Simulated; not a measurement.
The cell is Al3BSb4 as one 8-atom ordering (R3m) on the zincblende lattice; cell and atoms were relaxed with r2SCAN. Space group R3m (No. 160), trigonal; conventional cell a = 4.215 Å, c = 41.697 Å, 26.73 Å³ an atom. B has 4 Sb at 2.29–2.53 Å; Al has 4 Sb at 2.62–2.68 Å; Al has 4 Sb at 2.62–2.66 Å; Sb has 3 B at 2.53 Å and 1 Al at 2.68 Å; Sb has 4 Al at 2.62–2.66 Å; Sb has 1 B at 2.29 Å and 3 Al at 2.62 Å.

```cif
data_structure
_symmetry_space_group_name_H-M 'P 1'
_symmetry_Int_Tables_number 1
_cell_length_a 14.1106
_cell_length_b 14.1106
_cell_length_c 14.1106
_cell_angle_alpha 17.179
_cell_angle_beta 17.179
_cell_angle_gamma 17.179
_cell_volume 213.86
loop_
_atom_site_label
_atom_site_type_symbol
_atom_site_fract_x
_atom_site_fract_y
_atom_site_fract_z
_atom_site_occupancy
B1 B 0.00125 0.00125 0.00125 1
Al1 Al 0.25395 0.25395 0.25395 1
Al2 Al 0.50013 0.50013 0.50013 1
Al3 Al 0.74630 0.74630 0.74630 1
Sb1 Sb 0.31814 0.31814 0.31814 1
Sb2 Sb 0.56392 0.56392 0.56392 1
Sb3 Sb 0.81009 0.81009 0.81009 1
Sb4 Sb 0.05622 0.05622 0.05622 1
```

The questions ask for values computed with a PAW code on this geometry. (Calculated; non-magnetic; the phase may be known or hypothetical.)

Given (8×8×8 mesh): With PBE the bands overlap by 0.12 eV (counted from 1, band 36 peaks at Γ and band 37 bottoms out at T): no gap.

**Question.** What does PBE+SOC give for the gap (8×8×8 mesh)?

**Answer.** PBE+SOC gives an indirect gap of 0.06 eV, from Γ to T; the least direct gap is 0.19 eV at T. (With 0.02 eV of smearing so small a gap leaves both edges partly filled, and it could close between the points sampled.)

**Question.** How does the gap change from PBE to r2SCAN (8×8×8)?

**Answer.** With r2SCAN the bands overlap by 0.04 eV (counted from 1, band 36 peaks at Γ and band 37 bottoms out at Γ–T (0.50 of the way from Γ)): no gap.

**Question.** What does HSE06 give for the gap (4×4×4 mesh)?

**Answer.** With HSE06 the gap is 0.20 eV and direct, at Γ.

Only the levels marked +SOC include spin-orbit coupling.

Overlapping bands make a metal at that level, for which these meshes are coarse; small forces, stresses and energy differences are uncertain. A small overlap in a semilocal functional can be an artefact that a hybrid or GW lifts.

Small gaps with spin-orbit coupling can be splittings of inverted bands, not the fundamental gap; semilocal functionals often invert bands that the real crystal keeps in order.

Timing: 6 timed runs behind this (inputs of 8 atoms) took 17 s to 4 min of wall time each (median 58 s), on 4 threads of Intel Xeon Platinum 8488C (Sapphire Rapids). For example: PBE band structure, 17 s; r2SCAN single point, 30 s; PBE relaxation, 44 s; r2SCAN relaxation, 73 s; HSE06 single point, 4 min. Launch command: `dft run input.yaml --threads 4 --pin off --max-ram 6451MiB --backend cpu --events-out ev --progress --plain --runs-dir out`. Each time covers all that its run computed. The hosts were shared with other jobs. The program was a development build.
